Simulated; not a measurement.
# Thickness series of a Co/BN/Co junction, part 2 of 9

Wanted: T(E), the conductance and its decay constant for Co/BN/Co. Both electrodes are Co hcp(0001); the barrier is BN zinc blende(111) (whole bilayers). In the first transport cell, after relaxation, the nearest pair of electrode and barrier is Co–N at 1.96 Å, along the normal, at the lower face and Co–B at 2.44 Å, at a slant, at the upper one. All share a net of side 2.528 Å, which strains the lower electrode by +1.5 % and the barrier by -1.5 %, against typed lattice constants near PBE's. The first steps treat the bulk electrodes alone.

PBE DFT, plane waves, PAW files (the session's first sound run).

So far: The structure; Layer spacing of the electrode.

**3. Relaxing the interfaces**

System of this step: Co/BN/Co. The cell holds 16 atoms: 8 Co, 4 N and 4 B. Cell: a = 2.528 Å, b = 2.528 Å, c = 38.443 Å, α = 90.0°, β = 90.0°, γ = 120.0°. Vacuum lies along c.

The starting distances are typed guesses, too rough for a quantity that is exponential in distance. A short slab in vacuum serves: only the barrier and the layers next to it are taken over, and later cells can add or drop layers in the barrier's middle. The dipole correction removes the field that unlike faces would set up across the vacuum.

input.yaml reads:

```yaml
crystal:
  lattice:
    - [2.528, 0.0, 0.0]
    - [-1.264, 2.1893122208, 0.0]
    - [0.0, 0.0, 38.4428858813]
  atoms:
    - { symbol: Co, position: [0.33333333, 0.66666667, 0.2081009221], spin: 1.7 }
    - { symbol: Co, position: [0.0, 0.0, 0.259956402], spin: 1.7 }
    - { symbol: Co, position: [0.33333333, 0.66666667, 0.311811882], spin: 1.7 }
    - { symbol: Co, position: [0.0, 0.0, 0.3636673619], spin: 1.7 }
    - { symbol: "N", position: [0.0, 0.0, 0.4162128447] }
    - { symbol: B, position: [0.33333333, 0.66666667, 0.4299862394] }
    - { symbol: "N", position: [0.33333333, 0.66666667, 0.4713064235] }
    - { symbol: B, position: [0.66666667, 0.33333333, 0.4850798182] }
    - { symbol: "N", position: [0.66666667, 0.33333333, 0.5264000023] }
    - { symbol: B, position: [0.0, 0.0, 0.540173397] }
    - { symbol: "N", position: [0.0, 0.0, 0.581493581] }
    - { symbol: B, position: [0.33333333, 0.66666667, 0.5952669757] }
    - { symbol: Co, position: [0.66666667, 0.33333333, 0.6363326381], spin: 1.7 }
    - { symbol: Co, position: [0.0, 0.0, 0.688188118], spin: 1.7 }
    - { symbol: Co, position: [0.66666667, 0.33333333, 0.740043598], spin: 1.7 }
    - { symbol: Co, position: [0.0, 0.0, 0.7918990779], spin: 1.7 }
magnetization:
  spin_polarized: true
kpoints:
  mp_grid: { grid: [12, 12, 1] }
scf:
  occupations: { method: fermi_dirac, width: 0.1 }
  max_iter: 150
hamiltonian:
  xc: pbe
efield:
  axis: 3
  dipole_correction: true
relax:
  f_tol: 0.04
  max_steps: 60
output:
  forces: true
```

On the command line:

```console
$ dft run input.yaml --threads 4 --pin off --max-ram 12288MiB --backend cpu --events-out ev --progress --plain --runs-dir out
```

Numbers of over 12 decimals in the logs are rounded to 6 here.

Log:

```text
[...]
Crystal: 16 atoms, lattice volume = 212.765 Å³
Basis set: ecut = 420 eV, 4191 PW (Γ), exchange–correlation on 36×36×540 points (8 copies of the dense FFT grid, shifted against one another)
Bands: 109, of which v1, the nominal top of the filled ones, is band 84 counted from 1 (83 counted from 0)
Symmetry: 6 space group operations
k-points: 19 of 144 (time reversal used)
[...]
Starting moments: Σ|m| = 13.6 μB on 8 of 16 sites
[...]
SCF iter   1: F=—  HF=-43174.802156 eV  |F-HF|=—  |Δ(HF+E_count)|=         —  Δρ=7.09e-2 (↑4.45e-2 ↓7.09e-2)  dr2=3.67e1  dr2_m=1.20e0  M=13.541 μB ∫|m|=13.948 μB  β_m=1.00  ethr=3.10e-3  p=0.000 e·Å  D=1.24e-9 V/Å  ΔV_dip=-0.00 eV  dr2_dipole=2.59e-1  V_vac-E_F(+/−)=7.69/7.69 eV  ⟨swp⟩=7.4  Hψ=17809  notcnv=0  defer=185
[...]
efield: sawtooth ramp at fractional position 0.9500 (placed from the atoms, in the widest stretch of the axis that holds none; the zero of the levels goes with the place), width 0.1000; the density the first Hamiltonian is built on has a dipole p = 0.000 e·Å; the dipole correction subtracts the counter field D = 1.24e-9 V/Å, which shifts the + side's vacuum level by -0.00 eV against the − side's; the planar-averaged density in the ramp window peaks in size at 1.7e-5 e/Å³
[...]
spin=Collinear: LDOS preconditioning applied to the charge; magnetization (m = ρ↑ − ρ↓) channel mixes plain (no charge-response kernel on spin).
SCF iter   2: F=—  HF=-43170.494424 eV  |F-HF|=—  |Δ(HF+E_count)|=    4.31e0  Δρ=2.46e-2 (↑2.38e-2 ↓2.46e-2)  dr2=1.11e1  dr2_m=1.31e-1  M=13.560 μB ∫|m|=14.428 μB  β_m=0.38  ethr=3.10e-3  p=-0.001 e·Å  D=-1.05e-3 V/Å  ΔV_dip=0.04 eV  dr2_dipole=9.25e-4  V_vac-E_F(+/−)=6.57/6.53 eV  ⟨swp⟩=2.4  Hψ=7375  notcnv=0  defer=332
density mixer auto → msr1: a metal under ldos (density of states about μ 2.42 of a free-electron gas's, 32 screened modes)
SCF iter   3: F=—  HF=-43172.707905 eV  |F-HF|=—  |Δ(HF+E_count)|=    2.21e0  Δρ=1.39e-2 (↑1.39e-2 ↓1.17e-2)  dr2=3.29e0  dr2_m=4.29e-2  M=13.425 μB ∫|m|=14.580 μB  β_m=0.42  ethr=3.10e-3  p=-0.002 e·Å  D=-1.46e-3 V/Å  ΔV_dip=0.06 eV  dr2_dipole=1.61e-2  V_vac-E_F(+/−)=5.76/5.70 eV  ⟨swp⟩=2.6  Hψ=6920  notcnv=0  defer=345
[...]
SCF iter  13: F=-43174.029942 eV  HF=-43174.029968 eV  |F-HF|=2.61e-5  |Δ(HF+E_count)|=   1.19e-5  Δρ=5.36e-5 (↑4.31e-5 ↓5.36e-5)  dr2=2.59e-5  dr2_m=6.75e-7  M=12.793 μB ∫|m|=14.072 μB  ethr=2.38e-8  p=-0.000 e·Å  D=-3.39e-4 V/Å  ΔV_dip=0.01 eV  dr2_dipole=2.14e-6  V_vac-E_F(+/−)=4.92/4.91 eV  ⟨swp⟩=3.1  Hψ=14677  notcnv=0
SCF 1 converged in 13 iterations: F = -43174.029942 eV  dr2 = 2.59e-5
[...]
relax step   1: F+E_penalty+E_count = -43174.02994175 eV  Δ(F+E_penalty+E_count) = +0.000e0 eV  max|allowed force component| = 2.315e0 eV/Å  Δτ_max = 0.0000 Å  (13 SCF iters, dr2 threshold 4.00e-5 eV, accepted)
[...]
SCF iter   1: F=—  HF=-43174.322497 eV  |F-HF|=—  |Δ(HF+E_count)|=         —  Δρ=8.96e-3 (↑7.86e-3 ↓8.96e-3)  dr2=4.17e-1  dr2_m=9.95e-2  M=12.720 μB ∫|m|=14.014 μB  β_m=1.00  ethr=2.69e-4  p=-0.000 e·Å  D=-3.39e-4 V/Å  ΔV_dip=0.01 eV  dr2_dipole=4.68e-1  V_vac-E_F(+/−)=4.92/4.91 eV  ⟨swp⟩=1.4  Hψ=14635  notcnv=0  defer=358
efield: sawtooth ramp at fractional position 0.9500 (handed on by an earlier solve), width 0.1000; the density the first Hamiltonian is built on has a dipole p = -0.000 e·Å; the dipole correction subtracts the counter field D = -3.39e-4 V/Å, which shifts the + side's vacuum level by +0.01 eV against the − side's; the planar-averaged density in the ramp window peaks in size at 1.2e-5 e/Å³
[...]
SCF iter   2: F=—  HF=-43174.321623 eV  |F-HF|=—  |Δ(HF+E_count)|=   8.73e-4  Δρ=3.22e-3 (↑3.22e-3 ↓3.02e-3)  dr2=1.72e-1  dr2_m=2.68e-3  M=12.693 μB ∫|m|=13.997 μB  β_m=0.34  ethr=2.48e-4  p=-0.002 e·Å  D=-1.68e-3 V/Å  ΔV_dip=0.06 eV  dr2_dipole=1.90e-1  V_vac-E_F(+/−)=4.94/4.87 eV  ⟨swp⟩=1.9  Hψ=5237  notcnv=0  defer=363
[...]
SCF iter   9: F=-43174.316475 eV  HF=-43174.316507 eV  |F-HF|=3.17e-5  |Δ(HF+E_count)|=   2.89e-6  Δρ=6.60e-5 (↑4.12e-5 ↓6.60e-5)  dr2=3.37e-5  dr2_m=1.13e-6  M=12.677 μB ∫|m|=13.986 μB  ethr=1.37e-8  p=-0.000 e·Å  D=-3.63e-4 V/Å  ΔV_dip=0.01 eV  dr2_dipole=5.62e-10  V_vac-E_F(+/−)=4.92/4.90 eV  ⟨swp⟩=2.8  Hψ=14834  notcnv=0
SCF 2 converged in 9 iterations: F = -43174.316475 eV  dr2 = 3.37e-5
relax step   2: F+E_penalty+E_count = -43174.31647498 eV  Δ(F+E_penalty+E_count) = -2.865e-1 eV  max|allowed force component| = 1.467e0 eV/Å  Δτ_max = 0.0764 Å  (9 SCF iters, dr2 threshold 1.00e-4 eV, accepted)
[...]
SCF iter  10: F=-43174.503831 eV  HF=-43174.503846 eV  |F-HF|=1.48e-5  |Δ(HF+E_count)|=   7.52e-8  Δρ=4.72e-5 (↑3.04e-5 ↓4.72e-5)  dr2=1.55e-5  dr2_m=3.24e-7  M=12.632 μB ∫|m|=13.994 μB  ethr=1.25e-8  p=-0.000 e·Å  D=-2.62e-4 V/Å  ΔV_dip=0.01 eV  dr2_dipole=5.05e-9  V_vac-E_F(+/−)=4.90/4.89 eV  ⟨swp⟩=2.2  Hψ=12131  notcnv=0
SCF 3 converged in 10 iterations: F = -43174.503831 eV  dr2 = 1.55e-5
relax step   3: F+E_penalty+E_count = -43174.50383130 eV  Δ(F+E_penalty+E_count) = -1.874e-1 eV  max|allowed force component| = 6.236e-1 eV/Å  Δτ_max = 0.1397 Å  (10 SCF iters, dr2 threshold 1.00e-4 eV, accepted)
[...]
relax step   4: F+E_penalty+E_count = -43174.52217875 eV  Δ(F+E_penalty+E_count) = -1.835e-2 eV  max|allowed force component| = 8.521e-2 eV/Å  Δτ_max = 0.0699 Å  (9 SCF iters, dr2 threshold 7.02e-5 eV, accepted)
SCF iter   1: F=—  HF=-43174.522996 eV  |F-HF|=—  |Δ(HF+E_count)|=         —  Δρ=7.01e-4 (↑6.54e-4 ↓7.01e-4)  dr2=9.34e-4  dr2_m=6.62e-4  M=12.702 μB ∫|m|=14.086 μB  β_m=1.00  ethr=4.96e-5  p=-0.000 e·Å  D=-2.37e-4 V/Å  ΔV_dip=0.01 eV  dr2_dipole=1.05e-5  V_vac-E_F(+/−)=4.90/4.89 eV  ⟨swp⟩=2.6  Hψ=6949  notcnv=0  defer=356
[...]
SCF iter  11: F=-43174.522830 eV  HF=-43174.522830 eV  |F-HF|=9.63e-8  |Δ(HF+E_count)|=   1.82e-8  Δρ=2.99e-6 (↑7.80e-7 ↓2.99e-6)  dr2=8.41e-8  dr2_m=3.22e-9  M=12.705 μB ∫|m|=14.089 μB  ethr=3.39e-12  p=-0.000 e·Å  D=-2.14e-4 V/Å  ΔV_dip=0.01 eV  dr2_dipole=1.61e-8  V_vac-E_F(+/−)=4.89/4.88 eV  ⟨swp⟩=1.5  Hψ=12776  notcnv=0
SCF 5 converged in 11 iterations: F = -43174.522830 eV  dr2 = 8.41e-8
relax step   5: F+E_penalty+E_count = -43174.52283021 eV  Δ(F+E_penalty+E_count) = -6.515e-4 eV  max|allowed force component| = 2.204e-2 eV/Å  Δτ_max = 0.0084 Å  (11 SCF iters, accepted)
an SCF from antiferromagnetic starting moments (-1.82, -1.78, -1.70, -1.70, 0.00, 0.00, 0.00, 0.00, 0.00, 0.00, 0.00, 0.00, 1.70, 1.75, 1.77, 1.84 Bohr magnetons, atom by atom) was not made, so that it is not known whether that order lies lower: the deck asks for what bars it, or types moments that do (magnetization.spin_polarized, in the input reference, names some of the keys), or the run goes by scf.lower_state_search: light, the default, which as a rule tries one only behind a close that has lost an order of both signs, or on which an open d or half-filled 4f shell of a PAW file has lost a moment that was set nearer to Hund's than to what is left; [rest of the remark cut]
SCF converged after 11 iterations
Magnetization: 12.7051 μB (90.3526 up, 77.6474 down)
Absolute magnetization: 14.0935 μB (∫|ρ↑−ρ↓|, with the PAW one-centre terms)
[...]
Per-site moments (μB) at R_I (Å): [(1.796419, 1.000044), (1.761418, 1.000044), (1.602888, 1.002150), (1.319892, 0.806865), (-0.00970076, 0.631660), (0.00356238, 0.631660), (-0.00268428, 0.636087), (-0.000201843, 0.636087), (-0.00178458, 0.636116), (-0.00219344, 0.636116), (0.000229813, 0.638702), (-0.022512, 0.638702), (1.458548, 1.008121), (1.726995, 1.008948), (1.751363, 1.000645), (1.820559, 1.000645)]
Free energy (F): -43174.522830 eV
[...]
Internal energy: -43174.226988 eV  (E = F + TS)
E sigma→0 (E₀):  -43174.374909 eV
Entropy (-TS):   -0.295842 eV (-18.490 meV/atom)
Fermi energy:    8.606010 eV
Dipole field:    D = -0.000380 V/Å  (p = -0.000447 e·Å, saw-weighted, corrected)
Work function:   Φ+ = 4.8960 eV   Φ− = 4.8815 eV
Levels:          The Fermi level and band energies are counted from a zero that moves with the ramp; work functions are not
[...]
--- Forces (eV/Å), atoms counted from 1 ---
  atom   1  Co     0.00000000     0.00000000    -0.00335074
  atom   2  Co     0.00000000     0.00000000    -0.00599019
  atom   3  Co     0.00000000    -0.00000000     0.00535433
  atom   4  Co     0.00000000     0.00000000     0.01362457
  atom   5  N     -0.00000000     0.00000000    -0.01303377
  atom   6  B      0.00000000     0.00000000     0.01278725
  atom   7  N      0.00000000     0.00000000     0.00052250
  atom   8  B      0.00000000     0.00000000    -0.01543959
  atom   9  N      0.00000000    -0.00000000     0.00828102
  atom  10  B      0.00000000     0.00000000     0.00619504
  atom  11  N      0.00000000    -0.00000000     0.01448863
  atom  12  B      0.00000000     0.00000000    -0.02204106
  atom  13  Co     0.00000000    -0.00000000    -0.00270354
  atom  14  Co     0.00000000    -0.00000000    -0.00559772
  atom  15  Co     0.00000000     0.00000000     0.00248354
  atom  16  Co     0.00000000     0.00000000     0.00436073
  max |Σ_I F_I| component: 5.90e-5 eV/Å
--- Relaxed structure (5 steps of the walk, 5 accepted, 0 SCFs on fresh bases) ---
  F+E_penalty+E_count = -43174.52283021 eV   max|allowed force component| = 2.204e-2 eV/Å
  atoms:
    - { symbol: Co, position: [0.333333, 0.666667, 0.209389] }
    - { symbol: Co, position: [-2.0816681685872294e-17, -2.0672121430673422e-17, 0.259743] }
    - { symbol: Co, position: [0.333333, 0.666667, 0.312668] }
[...]
- { symbol: N, position: [-2.081668168587228e-17, -2.0672121430673394e-17, 0.414070] }
    - { symbol: B, position: [0.333333, 0.666667, 0.426121] }
    - { symbol: N, position: [0.333333, 0.666667, 0.468548] }
    - { symbol: B, position: [0.666667, 0.333333, 0.481491] }
    - { symbol: N, position: [0.666667, 0.333333, 0.523365] }
    - { symbol: B, position: [-2.0816681685872285e-17, -2.0672121430673404e-17, 0.536314] }
    - { symbol: N, position: [-2.081668168587229e-17, -2.067212143067342e-17, 0.578370] }
    - { symbol: B, position: [0.333333, 0.666667, 0.591816] }
    - { symbol: Co, position: [0.666667, 0.333333, 0.642807] }
    - { symbol: Co, position: [-2.08166816858723e-17, -2.0672121430673434e-17, 0.693862] }
    - { symbol: Co, position: [0.666667, 0.333333, 0.746882] }
[...]
```

Wall time 2.8 min (4 threads of Arm Neoverse V1, shared host); peak memory 1.2 GiB.

Relaxation path:

| step | energy less that of the first step (eV) | largest force component (eV/Å) |
| --- | --- | --- |
| 1 | 0.0000 | 2.3153 |
| 2 | -0.2865 | 1.4674 |
| 3 | -0.4739 | 0.6236 |
| 4 | -0.4922 | 0.0852 |
| 5 | -0.4929 | 0.0220 |

Forces are held to the 6 operations that the run works with; a distortion that breaks them can't arise in this run.

The atoms that moved most (Å):

| atom | dx | dy | dz | length |
| --- | --- | --- | --- | --- |
| Co15 | 0.000 | 0.000 | 0.263 | 0.263 |
| Co13 | 0.000 | 0.000 | 0.249 | 0.249 |
| Co14 | 0.000 | 0.000 | 0.218 | 0.218 |
| Co16 | 0.000 | 0.000 | 0.207 | 0.207 |
| B6 | 0.000 | 0.000 | -0.149 | 0.149 |
| B10 | 0.000 | 0.000 | -0.148 | 0.148 |
| B8 | 0.000 | 0.000 | -0.138 | 0.138 |
| B12 | 0.000 | 0.000 | -0.133 | 0.133 |

This step gave:

| Property | Result |
| --- | --- |
| free energy | -43174.5228 eV |
| Fermi energy | 8.606 eV |
| magnetization | 12.71 μB |
| absolute magnetization | 14.09 μB |
| work function, upper face | 4.896 eV |
| work function, lower face | 4.882 eV |
| dipole moment | -4.47e-4 e·Å |
| dipole field | -3.80e-4 V/Å |

The largest force component on a free atom ends at 0.022 eV/Å. The work functions of the outer faces are 4.88 and 4.90 eV.

(Continued in part 3 of 9.)

[Logs are printed without paths, hosts, clocks, repeated set-up lines and the standing remarks that a program may print on its own settings, such as how far it seeks lower states.]

[Hosts, paths, dates, database ids (printed as entryN), source tags and the programs' standing remarks are cut or masked in the printed files.]
